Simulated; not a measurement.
**SiTe2 monolayer (2H) under biaxial strain in the plane of the sheet**

Wanted: the shifts of the zone-centre modes of SiTe2 monolayer (2H) with strain.

Method: DFT PBE, scalar-relativistic, plane waves, PAW; PAW set soft_1.

## Step 1: The starting structure

The cell holds 3 atoms: 1 Si and 2 Te. Its edges and angles: a = 3.680 Å, b = 3.680 Å, c = 31.000 Å, α = 90.0°, β = 90.0°, γ = 120.0°. Vacuum lies along c. The height across the vacuum is the one that the program set for its solve, not the one typed.

Structure file:

```cif
data_structure
_symmetry_space_group_name_H-M 'P 1'
_symmetry_Int_Tables_number 1
_cell_length_a 3.6800
_cell_length_b 3.6800
_cell_length_c 31.0000
_cell_angle_alpha 90.000
_cell_angle_beta 90.000
_cell_angle_gamma 120.000
_cell_volume 363.57
loop_
_atom_site_label
_atom_site_type_symbol
_atom_site_fract_x
_atom_site_fract_y
_atom_site_fract_z
_atom_site_occupancy
Si1 Si 0.33333 0.66667 0.32258 1
Te2 Te 0.66667 0.33333 0.38065 1
Te3 Te 0.66667 0.33333 0.26452 1
```

## Step 2: Bringing the structure to rest

The cell and atoms are relaxed, since residual forces and stress would shift the frequencies. The program lengthens the typed cell of 20.0 Å along the normal to 31.0 Å, as its cut-off of the electrostatics needs, and moves no atom.

Input file input.yaml:

```yaml
crystal:
  lattice:
    - [3.68, 0.0, 0.0]
    - [-1.84, 3.18697, 0.0]
    - [0.0, 0.0, 20.0]
  atoms:
    - { symbol: Si, position: [0.333333, 0.666667, 0.5] }
    - { symbol: Te, position: [0.666667, 0.333333, 0.59] }
    - { symbol: Te, position: [0.666667, 0.333333, 0.41] }
  periodic: [true, true, false]
kpoints:
  mp_grid: { grid: [15, 15, 1] }
hamiltonian:
  xc: pbe
  pseudopotentials: { kind: paw, paw: { folder: soft_1 } }
scf:
  occupations: { method: gaussian, width: 0.1 }
output:
  forces: true
  stress: true
  eigenvalues: true
  write_density: true
  write_potential: true
  elf: true
  volumetric_format: npy
relax:
  adjacent_minimum: "off"
  f_tol: 0.005
  max_steps: 80
  cell: { stress_2d_tol: 0.02 }
```

Run with:

```console
$ dft run input.yaml --threads 4 --pin off --max-ram 16384MiB --backend cpu --events-out ev --progress --plain --runs-dir out
```

Numbers of over 12 decimals in the logs are rounded to 6 here.

Output:

```text
Warning: crystal.periodic: the lattice vector that does not repeat stood 0.000° off the slab's normal, 20.000 Å along it as the deck builds it. The run solves the slab on a vector along the normal, 31.000 Å long, with every atom where it was (on the deck's vector they left 16.40 Å outside them, and the widest stretch free of ions among them is 1.80 Å). A fractional position that the run reports is one of the run's ce [...]
Warning: the atoms were moved onto the symmetric positions of the space group found under crystal.symmetry.tolerance 1.0e-5 (fractional; no operation is sought that the atoms, as they stand in a round, miss by more than twice it, and no atom is moved by as much as it), and the run uses the moved positions. Before a round's move an operation carried an atom to 4.91e-6 Å from where it should land, the largest such dist [...]
crystal.periodic: the lattice vector that does not repeat stood 0.000° off the slab's normal, 20.000 Å along it as the deck builds it. The run solves the slab on a vector along the normal, 31.000 Å long, with every atom where it was (on the deck's vector they left 16.40 Å outside them, and the widest stretch free of ions among them is 1.80 Å). A fractional position that the run reports is one of the run's cell, which [...]
Engine: dft, aarch64-unknown-linux-gnu
Pseudopotentials: kind: paw
Pseudopotential: Si, paw, valence charge 4, recommended cutoff 420 eV (normal), soft_1/Si.paw
Pseudopotential: Te, paw, valence charge 16, recommended cutoff 420 eV (normal), soft_1/Te.paw
Functional definition: PBE
  parameter kappa = 0.804
  parameter beta = 0.066725
  exchange = pbe_x(kappa = kappa, mu = beta*pi^2/3)
  correlation = pbe_c(beta = beta)
Crystal: 3 atoms, lattice volume = 363.570 Å³
Basis set: ecut = 420 eV, 7087 PW (Γ), exchange–correlation on 50×50×432 points (8 copies of the dense FFT grid, shifted against one another)
Bands: 22, of which v1, the nominal top of the filled ones, is band 18 counted from 1 (17 counted from 0)
Symmetry: 12 space group operations
Space group: P-6m2 (ITA 187), of the structure as read, at distance tolerance 7.1e-5 Å
k-points: 27 of 225 (time reversal used)
Non-local potential: Si, projectors of the file, l = 0: 2, l = 1: 2, l = 2: 1
Non-local potential: Te, projectors of the file, l = 0: 2, l = 1: 2, l = 2: 2, l = 3: 1
PAW form: soft (Blöchl's): semilocal exchange-correlation on the pseudo side does not see the compensation charge
PAW one-centre angular grid: Si, 110 points (default); XC on 64 Gauss nodes
PAW one-centre angular grid: Te, 590 points (default); XC on 64 Gauss nodes
Initial density: superposition of atomic densities (neutral atoms: chi_scale 0, normalization atom)
Initial wavefunctions: pseudopotential atomic-orbital guess
Functional: x = pbe(κ = 0.804, μ = 0.219515), c = pbe(β = 0.066725)
iter 1 solved again at ethr=1.27e-3 eV; its pass at ethr=3.10e-3 eV (dr2=4.58e-1 eV) is discarded
SCF iter   1: F=—  HF=-14595.047685 eV  |F-HF|=—  |Δ(HF+E_count)|=         —  Δρ=9.06e-3  dr2=4.72e-1  ethr=1.27e-3  ⟨swp⟩=1.9  Hψ=5822  notcnv=0
preconditioner: auto → LDOS  [metal: Δε(μ)=0.018 eV  Ē_g=7.955 eV  σ=0.100 eV  W_gap=0.10  n_scr=18 (ndim 8)  ℏωp=7.8 eV  f_vac=0.739  D(μ)=3.44/eV (n_scr^D=12)  β→1.0]
SCF iter   2: F=—  HF=-14594.971174 eV  |F-HF|=—  |Δ(HF+E_count)|=   7.65e-2  Δρ=2.41e-3  dr2=2.20e-2  ethr=1.27e-3  ⟨swp⟩=3.7  Hψ=1130  notcnv=0
SCF iter   3: F=—  HF=-14594.974478 eV  |F-HF|=—  |Δ(HF+E_count)|=   3.30e-3  Δρ=1.18e-3  dr2=1.41e-2  ethr=6.11e-5  ⟨swp⟩=3.0  Hψ=1422  notcnv=0
SCF iter   4: F=—  HF=-14594.972018 eV  |F-HF|=—  |Δ(HF+E_count)|=   2.46e-3  Δρ=3.06e-4  dr2=1.53e-3  ethr=3.91e-5  ⟨swp⟩=3.7  Hψ=1346  notcnv=0
SCF iter   5: F=—  HF=-14594.971839 eV  |F-HF|=—  |Δ(HF+E_count)|=   1.79e-4  Δρ=1.19e-4  dr2=1.96e-4  ethr=4.26e-6  ⟨swp⟩=2.1  Hψ=837  notcnv=0
SCF iter   6: F=—  HF=-14594.971804 eV  |F-HF|=—  |Δ(HF+E_count)|=   3.51e-5  Δρ=3.32e-5  dr2=8.37e-6  ethr=5.45e-7  ⟨swp⟩=3.9  Hψ=1409  notcnv=0
SCF iter   7: F=—  HF=-14594.971852 eV  |F-HF|=—  |Δ(HF+E_count)|=   4.79e-5  Δρ=8.13e-6  dr2=2.53e-7  ethr=2.33e-8  ⟨swp⟩=2.7  Hψ=1168  notcnv=0
SCF iter   8: F=-14594.971852 eV  HF=-14594.971852 eV  |F-HF|=4.85e-8  |Δ(HF+E_count)|=   2.30e-7  Δρ=1.76e-6  dr2=1.23e-8  ethr=2.78e-10  ⟨swp⟩=22.0  Hψ=6894  notcnv=0
SCF 1 converged in 8 iterations: F = -14594.971852 eV  dr2 = 1.23e-8
  Residual-converged pass: ⟨swp⟩=1.1  Hψ=704  notcnv=0  max |occ|·‖R‖ = 7.0e-9 eV (tolerance 1.0e-8 eV)  dr2=1.23e-8  dr2_onsite=6.47e-10  max |Δocc| = 1.2e-10
  greatest PAW one-centre occupation: 0.998 electrons in one spin orbital (limit 2), on the Te atom at site 2 (counted from 0), in its partial waves of l = 2
relax step   1: F+E_penalty+E_count = -14594.97185232 eV  Δ(F+E_penalty+E_count) = +0.000e0 eV  max|allowed force component| = 3.891e-1 eV/Å  Δτ_max = 0.0000 Å  P = -0.771 N/m  Ω = 363.570 Å³  fix = [c, alpha, beta]  reactions: c -0.000 N/m  (8 SCF iters, dr2 threshold 1.00e-7 eV, accepted)
Crystal: 3 atoms, lattice volume = 347.456 Å³
Basis set: ecut = 420 eV, 6691 PW (Γ), exchange–correlation on 50×50×432 points (8 copies of the dense FFT grid, shifted against one another)
Initial density: handed on by an earlier stage of this run
Initial wavefunctions: those handed on with the density
iter 1 solved again at ethr=7.55e-5 eV; its pass at ethr=3.10e-3 eV (dr2=2.72e-2 eV) is discarded
SCF iter   1: F=—  HF=-14595.024445 eV  |F-HF|=—  |Δ(HF+E_count)|=         —  Δρ=2.65e-3  dr2=2.94e-2  ethr=7.55e-5  ⟨swp⟩=3.0  Hψ=5145  notcnv=0
preconditioner: auto → LDOS  [metal: Δε(μ)=0.065 eV  Ē_g=7.776 eV  σ=0.100 eV  W_gap=0.36  n_scr=18 (ndim 8)  ℏωp=8.0 eV  f_vac=0.731  D(μ)=1.96/eV (n_scr^D=8)  β→1.0]
SCF iter   2: F=—  HF=-14595.023190 eV  |F-HF|=—  |Δ(HF+E_count)|=   1.26e-3  Δρ=1.33e-3  dr2=1.79e-2  ethr=7.55e-5  ⟨swp⟩=3.0  Hψ=1316  notcnv=0
SCF iter   3: F=—  HF=-14595.020402 eV  |F-HF|=—  |Δ(HF+E_count)|=   2.79e-3  Δρ=4.34e-4  dr2=1.43e-3  ethr=4.97e-5  ⟨swp⟩=3.4  Hψ=1410  notcnv=0
SCF iter   4: F=—  HF=-14595.020294 eV  |F-HF|=—  |Δ(HF+E_count)|=   1.08e-4  Δρ=1.06e-4  dr2=6.40e-5  ethr=3.97e-6  ⟨swp⟩=3.4  Hψ=1262  notcnv=0
SCF iter   5: F=—  HF=-14595.020333 eV  |F-HF|=—  |Δ(HF+E_count)|=   3.83e-5  Δρ=2.82e-5  dr2=3.20e-6  ethr=1.78e-7  ⟨swp⟩=3.1  Hψ=1255  notcnv=0
SCF iter   6: F=-14595.020334 eV  HF=-14595.020334 eV  |F-HF|=4.75e-9  |Δ(HF+E_count)|=   1.68e-6  Δρ=6.78e-6  dr2=1.77e-7  ethr=8.33e-10  ⟨swp⟩=18.3  Hψ=7410  notcnv=0
SCF 2 converged in 6 iterations: F = -14595.020334 eV  dr2 = 1.77e-7
[...]
SCF iter   1: F=—  HF=-14595.036830 eV  |F-HF|=—  |Δ(HF+E_count)|=         —  Δρ=7.77e-4  dr2=3.58e-3  ethr=8.27e-6  ⟨swp⟩=3.6  Hψ=4761  notcnv=0
preconditioner: auto → LDOS  [metal: Δε(μ)=0.033 eV  Ē_g=7.887 eV  σ=0.100 eV  W_gap=0.18  n_scr=18 (ndim 8)  ℏωp=8.0 eV  f_vac=0.735  D(μ)=2.21/eV (n_scr^D=10)  β→1.0]
SCF iter   2: F=—  HF=-14595.036254 eV  |F-HF|=—  |Δ(HF+E_count)|=   5.76e-4  Δρ=1.66e-4  dr2=1.07e-4  ethr=8.27e-6  ⟨swp⟩=2.9  Hψ=898  notcnv=0
SCF iter   3: F=—  HF=-14595.036354 eV  |F-HF|=—  |Δ(HF+E_count)|=   9.95e-5  Δρ=9.11e-5  dr2=3.92e-5  ethr=2.98e-7  ⟨swp⟩=3.0  Hψ=1298  notcnv=0
SCF iter   4: F=—  HF=-14595.036340 eV  |F-HF|=—  |Δ(HF+E_count)|=   1.31e-5  Δρ=2.15e-5  dr2=3.24e-6  ethr=1.09e-7  ⟨swp⟩=3.0  Hψ=1192  notcnv=0
SCF iter   5: F=-14595.036341 eV  HF=-14595.036341 eV  |F-HF|=2.93e-8  |Δ(HF+E_count)|=   9.90e-7  Δρ=6.29e-6  dr2=1.65e-7  ethr=8.33e-10  ⟨swp⟩=18.4  Hψ=7554  notcnv=0
SCF 3 converged in 5 iterations: F = -14595.036341 eV  dr2 = 1.65e-7
  greatest PAW one-centre occupation: 0.998 electrons in one spin orbital (limit 2), on the Te atom at site 1 (counted from 0), in its partial waves of l = 2
relax step   3: F+E_penalty+E_count = -14595.03634149 eV  Δ(F+E_penalty+E_count) = -1.601e-2 eV  max|allowed force component| = 9.471e-2 eV/Å  Δτ_max = 0.0372 Å  P = -0.320 N/m  Ω = 345.699 Å³  energy of the carried Pulay correction = +5.670e-4 eV  fix = [c, alpha, beta]  reactions: c -0.000 N/m  (5 SCF iters, dr2 threshold 3.00e-7 eV, accepted)
[...]
relax step   4: F+E_penalty+E_count = -14595.03823182 eV  Δ(F+E_penalty+E_count) = -1.890e-3 eV  max|allowed force component| = 3.762e-3 eV/Å  Δτ_max = 0.0163 Å  P = -0.050 N/m  Ω = 345.159 Å³  energy of the carried Pulay correction = +5.849e-4 eV  fix = [c, alpha, beta]  reactions: c -0.000 N/m  (5 SCF iters, dr2 threshold 3.00e-7 eV, accepted)
[...]
relax step   5: F+E_penalty+E_count = -14595.03824717 eV  Δ(F+E_penalty+E_count) = -1.536e-5 eV  max|allowed force component| = 1.332e-3 eV/Å  Δτ_max = 0.0002 Å  P = -0.032 N/m  Ω = 345.035 Å³  energy of the carried Pulay correction = +5.891e-4 eV  fix = [c, alpha, beta]  reactions: c -0.000 N/m  (4 SCF iters, dr2 threshold 3.41e-9 eV, accepted)
[...]
relax step   6: F+E_penalty+E_count = -14595.03826523 eV  Δ(F+E_penalty+E_count) = -1.806e-5 eV  max|allowed force component| = 6.347e-4 eV/Å  Δτ_max = 0.0004 Å  P = +0.001 N/m  Ω = 344.741 Å³  energy of the carried Pulay correction = +5.988e-4 eV  fix = [c, alpha, beta]  reactions: c +0.000 N/m  (4 SCF iters, dr2 threshold 1.40e-9 eV, accepted)
Basis set: ecut = 420 eV, 6625 PW (Γ), exchange–correlation on 48×48×432 points (8 copies of the dense FFT grid, shifted against one another)
Initial wavefunctions: pseudopotential atomic-orbital guess (no wavefunctions were taken with the density)
iter 1 solved again at ethr=7.97e-7 eV; its pass at ethr=3.10e-3 eV (dr2=2.87e-4 eV) is discarded
SCF iter   1: F=—  HF=-14595.037639 eV  |F-HF|=—  |Δ(HF+E_count)|=         —  Δρ=2.23e-5  dr2=4.27e-7  ethr=7.97e-7  ⟨swp⟩=5.5  Hψ=6958  notcnv=0
eigensolver tolerance schedule: the retry pair's looser diagonalisation over-reported the residual by 670.72 of it (diagonalisation noise at 0.21 of the residual, at the tolerance the schedule requests for it); recorded, not acted on — ethr = c·dr2/N_el stays at c = 1.0e-1
SCF iter   2: F=—  HF=-14595.037678 eV  |F-HF|=—  |Δ(HF+E_count)|=   3.93e-5  Δρ=7.56e-6  dr2=2.11e-7  ethr=1.19e-9  ⟨swp⟩=5.4  Hψ=2000  notcnv=0
SCF iter   3: F=—  HF=-14595.037678 eV  |F-HF|=—  |Δ(HF+E_count)|=   5.47e-8  Δρ=2.16e-6  dr2=3.48e-8  ethr=5.85e-10  ⟨swp⟩=2.6  Hψ=1159  notcnv=0
SCF iter   4: F=—  HF=-14595.037678 eV  |F-HF|=—  |Δ(HF+E_count)|=   1.67e-8  Δρ=6.10e-7  dr2=1.23e-9  ethr=9.66e-11  ⟨swp⟩=3.6  Hψ=1161  notcnv=0
SCF iter   5: F=—  HF=-14595.037678 eV  |F-HF|=—  |Δ(HF+E_count)|=  8.37e-11  Δρ=1.22e-7  dr2=1.15e-10  ethr=3.43e-12  ⟨swp⟩=3.2  Hψ=1292  notcnv=0
SCF iter   6: F=—  HF=-14595.037678 eV  |F-HF|=—  |Δ(HF+E_count)|=   1.95e-9  Δρ=3.42e-8  dr2=5.63e-12  ethr=1.00e-12  ⟨swp⟩=3.1  Hψ=1055  notcnv=0
SCF iter   7: F=-14595.037678 eV  HF=-14595.037678 eV  |F-HF|=8.73e-11  |Δ(HF+E_count)|=  3.42e-10  Δρ=7.60e-9  dr2=1.17e-13  ethr=1.00e-12  ⟨swp⟩=14.5  Hψ=4578  notcnv=0
SCF 7 converged in 7 iterations: F = -14595.037678 eV  dr2 = 1.17e-13
relax step   7: F+E_penalty+E_count = -14595.03767805 eV  Δ(F+E_penalty+E_count) = +5.872e-4 eV  max|allowed force component| = 5.396e-4 eV/Å  Δτ_max = 0.0000 Å  P = -0.000 N/m  Ω = 344.741 Å³  fix = [c, alpha, beta]  reactions: c -0.000 N/m  stress off target by 3.55e-4 N/m on what of the cell is left free  SCF on the basis re-selected at this cell (its energy is not comparable with the rows above)  (7 SCF iters)
basis re-selected at this cell: Δ(F+E_penalty+E_count) = +5.872e-4 eV, ΔP = -0.001 N/m vs the last step (what re-selecting the basis moved, of the pressure what is left beyond the Pulay correction that the steps carried, after the strain that the cell walked since its last selection, with what the two solves' SCF thresholds leave and, on support functions, any second-order correction that the steps lacked; it is no measure of the basis error at this ecutwfc). The dense FFT grid was sized anew with the basis: this SCF ran on 24×24×216 points, the steps before it on 25×25×216, so part of this shift can come from that change (see relax.cell in the input reference). [rest of the remark cut]
SCF converged after 7 iterations
Free energy (F): -14595.037678 eV
Harris-Foulkes:  -14595.037678 eV  (|F-HF|=8.73e-11)
Internal energy: -14595.027512 eV  (E = F + TS)
E sigma→0 (E₀):  -14595.032595 eV
Entropy (-TS):   -0.010166 eV (-3.389 meV/atom)
Fermi energy:    -4.853501 eV
--- Per-component energies (eV) ---
  E_band       = -991.591437
  E_kinetic    = 382.825690
  E_local      = -62424.914571  (includes V_loc(G=0)·N_el)
  E_nonlocal   = 152.420777
  E_hartree    = 30968.891956
  E_xc         = -300.898915
  E_vxc        = -250.791827  (∫ρ·V_xc dr)
  E_paw        = -9851.018507  (= ΣΔE_a)
  E_vpaw       = -788.915630  (= ΣTr[D̂ρ^β])
  E_aug_tail   = 0.000218  (compensation charges beyond the density's cutoff)
  E_ewald      = 26477.665841
  E_smearing   = -0.010166  (= −TS)
  E_closure    = -0.000000  (closes the sum)
  Σ components = -14595.037678   (vs F -14595.037678, Δ=0.00e0)
--- Forces (eV/Å), atoms counted from 1 ---
  atom   1  Si     0.00000000     0.00000000     0.00000000
  atom   2  Te    -0.00000000    -0.00000000    -0.00053960
  atom   3  Te    -0.00000000    -0.00000000     0.00053960
  max |Σ_I F_I| component: 6.48e-16 eV/Å
--- 2D stress c σ (N/m, compression-positive) ---
       -0.000355      -0.000000       0.000000
       -0.000000      -0.000355       0.000000
        0.000000       0.000000      -0.000000
  P = ½ c Tr σ = -0.0004 N/m
--- Band table (eV; the first three rows and the last of 27) ---
  k-point 0: bands = [... 14 lower, -4.3499, -4.3499, -3.6343, -3.1804, -3.1804, -1.3244, -1.3244, -0.8401]
  k-point 1: bands = [... 14 lower, -5.0999, -4.5157, -3.7022, -3.3056, -3.2913, -1.5199 (-1.5199°), -1.1726, -0.7009]
  k-point 2: bands = [... 14 lower, -6.3033, -4.9029, -4.7968, -3.5775, -3.1670, -1.9206, -0.8664, -0.4661]
  k-point 26: bands = [... 14 lower, -9.2604, -8.2120, -8.0528, -5.3005, -5.2470, -3.8358, -1.2062, 0.4512]
  ° read free of the cell's end (the report's vacuum.weakly_bound_levels)
--- Relaxed structure (6 steps of the walk, 6 accepted, 1 SCFs on fresh bases) ---
  F+E_penalty+E_count = -14595.03767805 eV   max|allowed force component| = 5.396e-4 eV/Å   (the final SCF, on the basis selected at the relaxed cell)
  cell:  # Å, volume = 344.7414 Å³
    - [3.583443, 0, 0]
    - [-1.791722, 3.103353, 0]
    - [0, 0, 31.0]
  atoms:
    - { symbol: Si, position: [0.333333, 0.666667, 0.322581] }
    - { symbol: Te, position: [0.666667, 0.333333, 0.383803] }
    - { symbol: Te, position: [0.666667, 0.333333, 0.261358] }
```

Wall time 37 s (4 threads of Arm Neoverse V2, shared host); peak memory 0.7 GiB.

Relaxation path:

```csv
step,energy less that of the first step (eV),largest force component (eV/Å),volume (Å³)
1,0.0000,0.3891,363.57
2,-0.0485,0.2732,347.46
3,-0.0645,0.0947,345.70
4,-0.0664,0.0038,345.16
5,-0.0664,0.0013,345.03
6,-0.0664,0.0006,344.74
7*,-0.0658,0.0005,344.74
```

Relaxation steps marked * repeat the geometry before them on a plane-wave basis chosen anew for their cell, so energy and pressure can jump there.

Forces are held to the 12 operations that the run works with; a distortion that breaks them can't arise in this run.

| cell as run | before | after | change |
| --- | --- | --- | --- |
| a (Å) | 3.680 | 3.583 | -2.6 % |
| b (Å) | 3.680 | 3.583 | -2.6 % |

The atoms that moved most (Å, along periodic axes as changes of fractional coordinates times the final cell, across vacuum about the mean position):

| atom | dx | dy | dz | length |
| --- | --- | --- | --- | --- |
| Te2 | 0.000 | 0.000 | 0.098 | 0.098 |
| Te3 | 0.000 | 0.000 | -0.098 | 0.098 |

Final coordinates:

```
Si Te
1.0
     3.58344    0.00000    0.00000
    -1.79172    3.10335    0.00000
     0.00000    0.00000   31.00000
Si Te
1 2
Direct
  0.33333 0.66667 0.32258
  0.66667 0.33333 0.38380
  0.66667 0.33333 0.26136
```

Numbers from this step:

```yaml
gap_on_the_k_mesh: 0 eV
area_per_atom: 3.707 Å²
```

Electrostatic potential energy in the ac plane at fractional y = 0.333, with atoms of Te within 0.2 Å of it. With pseudopotentials it is smooth inside the atoms' cores, unlike the true potential.

Values in eV, 24 rows by 14 columns, each cell a mean:
```
  0   0   0   0   0   0   0   0   0   0   0   0   0   0
  0   0   0   0   0   0   0   0   0   0   0   0   0   0
  0   0   0   0   0   0   0   0   0   0   0   0   0   0
  0   0   0   0   0   0   0   0   0   0   0   0   0   0
  0   0   0   0   0   0   0   0   0   0   0   0   0   0
  0   0   0   0   0   0   0   0   0   0   0   0   0   0
  0   0   0   0   0   0   0   0   0   0   0   0   0   0
  0   0   0   0   0   0   0   0   0   0   0   0   0   0
  0   0   0   0   0   0   0   0   0   0   0   0   0   0
  0   0   0   0   0   0   0   0   0   0   0   0   0   0
  0   0   0   0   0   0   0   0   0   0   0   0   0   0
  0   0   0   0   0   0   0   0   0   0   0   0   0   0
  0   0   0   0   0   0   0   0   0   0   0   0   0   0
 -1  -1   0  -1  -1  -1  -2  -4  -5  -6  -6  -4  -3  -2
 -7  -4  -2  -3  -5 -12 -23 -26 -15 -11 -12 -22 -26 -18
 -5  -5  -5  -5  -5  -7 -11 -15 -17 -16 -17 -16 -13  -8
 -6  -7  -8  -7  -6  -5  -5  -6  -8  -8  -8  -7  -5  -5
 -7  -4  -3  -3  -6 -13 -24 -27 -15 -10 -11 -22 -28 -19
 -3  -1  -1  -1  -2  -4  -8 -13 -15 -15 -15 -14 -10  -6
  0   0   0   0   0   0   0   0   0   0   0   0   0   0
  0   0   0   0   0   0   0   0   0   0   0   0   0   0
  0   0   0   0   0   0   0   0   0   0   0   0   0   0
  0   0   0   0   0   0   0   0   0   0   0   0   0   0
  0   0   0   0   0   0   0   0   0   0   0   0   0   0
```
Columns run along a (3.6 Å; values clipped at the 3rd and 97th percentile), rows up along c (31.0 Å). Atoms in or near the plane, at fractional coordinates: Te at (0.67, 0.38), Te at (0.67, 0.26).

ELF in the ac plane at fractional y = 0.333, with atoms of Te within 0.2 Å of it. It is the smooth field of the valence electrons, not physical close to the nuclei.

Values, 24 rows by 14 columns, each cell a mean:
```
0.00 0.00 0.00 0.00 0.00 0.00 0.00 0.00 0.00 0.00 0.00 0.00 0.00 0.00
0.00 0.00 0.00 0.00 0.00 0.00 0.00 0.00 0.00 0.00 0.00 0.00 0.00 0.00
0.00 0.00 0.00 0.00 0.00 0.00 0.00 0.00 0.00 0.00 0.00 0.00 0.00 0.00
0.00 0.00 0.00 0.00 0.00 0.00 0.00 0.00 0.00 0.00 0.00 0.00 0.00 0.00
0.00 0.00 0.00 0.00 0.00 0.00 0.00 0.00 0.00 0.00 0.00 0.00 0.00 0.00
0.00 0.00 0.00 0.00 0.00 0.00 0.00 0.00 0.00 0.00 0.00 0.00 0.00 0.00
0.00 0.00 0.00 0.00 0.00 0.00 0.00 0.00 0.00 0.00 0.00 0.00 0.00 0.00
0.00 0.00 0.00 0.00 0.00 0.00 0.00 0.00 0.00 0.00 0.00 0.00 0.00 0.00
0.00 0.00 0.00 0.00 0.00 0.00 0.00 0.00 0.00 0.00 0.00 0.00 0.00 0.00
0.00 0.00 0.00 0.00 0.00 0.00 0.00 0.00 0.00 0.00 0.00 0.00 0.00 0.00
0.00 0.00 0.00 0.00 0.00 0.00 0.00 0.00 0.00 0.00 0.00 0.00 0.00 0.00
0.00 0.00 0.00 0.00 0.00 0.00 0.00 0.00 0.00 0.00 0.00 0.00 0.00 0.00
0.01 0.01 0.00 0.00 0.01 0.02 0.04 0.08 0.10 0.11 0.10 0.08 0.06 0.03
0.29 0.13 0.06 0.09 0.22 0.41 0.55 0.64 0.67 0.68 0.67 0.65 0.60 0.49
0.56 0.37 0.21 0.27 0.50 0.58 0.51 0.33 0.20 0.16 0.17 0.27 0.44 0.55
0.53 0.46 0.41 0.43 0.50 0.54 0.50 0.42 0.35 0.32 0.33 0.39 0.47 0.53
0.53 0.55 0.54 0.54 0.54 0.50 0.43 0.34 0.30 0.28 0.29 0.32 0.39 0.47
0.54 0.38 0.23 0.29 0.49 0.54 0.47 0.29 0.15 0.11 0.12 0.23 0.39 0.51
0.46 0.24 0.12 0.17 0.38 0.57 0.65 0.65 0.62 0.59 0.60 0.64 0.66 0.63
0.05 0.02 0.01 0.01 0.04 0.09 0.16 0.24 0.29 0.31 0.30 0.26 0.20 0.13
0.00 0.00 0.00 0.00 0.00 0.00 0.00 0.00 0.01 0.01 0.01 0.00 0.00 0.00
0.00 0.00 0.00 0.00 0.00 0.00 0.00 0.00 0.00 0.00 0.00 0.00 0.00 0.00
0.00 0.00 0.00 0.00 0.00 0.00 0.00 0.00 0.00 0.00 0.00 0.00 0.00 0.00
0.00 0.00 0.00 0.00 0.00 0.00 0.00 0.00 0.00 0.00 0.00 0.00 0.00 0.00
```
Columns run along a (3.6 Å), rows up along c (31.0 Å). Atoms in or near the plane, at fractional coordinates: Te at (0.67, 0.38), Te at (0.67, 0.26).

(Continued in part 2 of 3.)

[Logs are printed without paths, hosts, clocks, repeated set-up lines and the standing remarks that a program may print on its own settings, such as how far it seeks lower states.]

[Hosts, paths, dates, database ids (printed as entryN), source tags and the programs' standing remarks are cut or masked in the printed files.]
